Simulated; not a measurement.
Zincblende YP (r2SCAN geometry), in the program:

```
CELL_PARAMETERS angstrom
0.00000 3.14490 3.14490
3.14490 0.00000 3.14490
3.14490 3.14490 0.00000
ATOMIC_POSITIONS crystal
Y 0.00000 0.00000 0.00000
P 0.25000 0.25000 0.25000
```

G0W0@PBE with 233 empty bands, a screening cutoff of 140 eV and a 4×4×4 mesh (PAW, contour deformation) gives 2.391 eV over the mesh points, from a PBE gap of 1.643 eV; it sums over 241 bands with 259 plane waves in the screening and a wave cutoff of 420 eV. G0W0 values are finite-basis, finite-mesh values. (Calculated; spin-unpolarised; the phase may be known or hypothetical.)

(1) Estimate the gap with starting point LDA.

(2) Estimate the gap with mesh 6×6×6, empty bands 101, screening cutoff 80 eV.

(3) Estimate the gap with starting point HSE06.

(4) Estimate the gap with empty bands 429, screening cutoff 210 eV.

## Answers

(1) 2.351 eV (-0.040 eV), from a Kohn-Sham gap of 1.505 eV.

(2) 2.286 eV (-0.105 eV), from a Kohn-Sham gap of 1.642 eV.

(3) 2.742 eV (+0.351 eV), from a Kohn-Sham gap of 2.373 eV.

(4) 2.425 eV (+0.034 eV), from a Kohn-Sham gap of 1.643 eV.

Run times: 5 timed runs behind this (inputs of 2 atoms) took 26 s to 1.8 min of wall time each (median 34 s), on 2 threads of Intel Xeon Platinum 8375C (Ice Lake). The hosts were shared, so the times are rough. The program was a development build.
